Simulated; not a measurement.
# Li4GePb: from a trial structure to a relaxed crystal

Theory: DFT PBE, scalar-relativistic, plane waves, PAW. Cutoff 420 eV, Γ-centred k mesh, Gaussian smearing, no spin polarisation in the final step.

The start puts Li4GePb on the sites of a reported H4BrN cell (P4/nmm, No. 129), with Pb in place of Br, Ge in place of N, Li in place of H, at a guessed volume.

```yaml
crystal:
  lattice:
    - [6.47288, 0.00000, 0.00000]
    - [0.00000, 6.47288, 0.00000]
    - [0.00000, 0.00000, 4.59524]
  atoms:
    - { symbol: Li, position: [0.00000, 0.14700, 0.14700] }
    - { symbol: Li, position: [0.35300, 0.50000, 0.14700] }
    - { symbol: Li, position: [0.00000, 0.85300, 0.14700] }
    - { symbol: Li, position: [0.64700, 0.50000, 0.14700] }
    - { symbol: Li, position: [0.50000, 0.35300, 0.85300] }
    - { symbol: Li, position: [0.85300, 0.00000, 0.85300] }
    - { symbol: Li, position: [0.50000, 0.64700, 0.85300] }
    - { symbol: Li, position: [0.14700, 0.00000, 0.85300] }
    - { symbol: Ge, position: [0.00000, 0.00000, 0.00000] }
    - { symbol: Ge, position: [0.50000, 0.50000, 0.00000] }
    - { symbol: Pb, position: [0.00000, 0.50000, 0.47000] }
    - { symbol: Pb, position: [0.50000, 0.00000, 0.53000] }
```

Steps on the 4×4×4 mesh (12 atoms). 12 of 26 steps are shown, and the free energy counts from the last. Trial steps that were taken back and renewals of the plane-wave basis can be among the rows.

| step | ΔF (meV/atom) | V (Å³/atom) | P (GPa) | largest force component (eV/Å) |
| --- | --- | --- | --- | --- |
| 1 | 9662.2 | 16.04 | 116.12 | 37.174 |
| 3 | 2983.3 | 18.60 | 40.29 | 11.365 |
| 6 | 495.4 | 22.35 | 5.37 | 1.833 |
| 8 | 223.3 | 21.85 | 2.12 | 0.981 |
| 10 | 69.3 | 21.25 | -0.13 | 0.238 |
| 12 | 41.8 | 20.29 | 0.21 | 0.059 |
| 15 | 37.1 | 20.19 | 0.06 | 0.042 |
| 17 | 23.4 | 20.06 | 0.59 | 0.132 |
| 19 | 22.9 | 20.51 | -0.37 | 0.093 |
| 21 | 12.3 | 20.20 | 0.50 | 0.008 |
| 24 | 0.5 | 21.51 | -0.05 | 0.023 |
| 26 | 0.0 | 21.50 | 0.06 | 0.002 |

Steps on the 8×8×10 mesh (6 atoms). 10 of 14 steps are shown, and the free energy counts from the last.

```tsv
step	ΔF (meV/atom)	V (Å³/atom)	P (GPa)	largest force component (eV/Å)
1	148.5	21.50	0.01	0.018
2	143.8	21.63	0.00	0.030
3	121.8	21.49	0.32	0.095
5	39.6	21.89	0.57	0.060
6	13.3	21.95	0.49	0.085
7	21.6	22.19	1.12	0.114
8	6.1	22.63	-0.17	0.003
9	5.8	22.58	-0.02	0.010
12	0.1	22.89	0.11	0.001
14	0.0	23.03	0.00	0.001
```

Steps on the 6×6×12 mesh (6 atoms). 4 of 5 steps are shown, and the free energy counts from the last.

```csv
step,ΔF (meV/atom),V (Å³/atom),P (GPa),largest force component (eV/Å)
1,2.6,23.03,0.24,0.096
2,0.6,22.87,0.10,0.049
3,0.0,23.05,-0.05,0.004
5,0.0,23.02,0.00,0.000
```

A final relaxation ran on a 6×6×12 mesh. The relaxed crystal, P4/mmm (No. 123):

Space group P4/mmm (No. 123). a = 6.714 Å, b = 6.714 Å, c = 3.063 Å, α = 90.00°, β = 90.00°, γ = 90.00°
```csv
atom,site,symmetry,x,y,z
Li,4k,m.2m,0.7675,0.2325,0.5000
Ge,1a,4/mmm,0.0000,0.0000,0.0000
Pb,1c,4/mmm,0.5000,0.5000,0.0000
```

```json
{"Volume per atom": "23.02 Å³", "Density": "3.70 g/cm³", "Energy over the elements": "-0.19 eV/atom", "Gap on the 6×6×12 mesh": "0 eV (a metal)"}
```

The zero of energy is the elements' standard structures at the same level; no fitted shifts are applied.

The final run used a 6×6×12 mesh on its 6-atom cell and 0.10 eV smearing. The k mesh leaves about 4 meV/atom of noise in metals. Spin–orbit coupling is left out.

A structure relaxed within its symmetry needn't be a true minimum.

Cost: 4 runs of about 11 core-minutes in all, on Arm Neoverse V2 (shared hosts).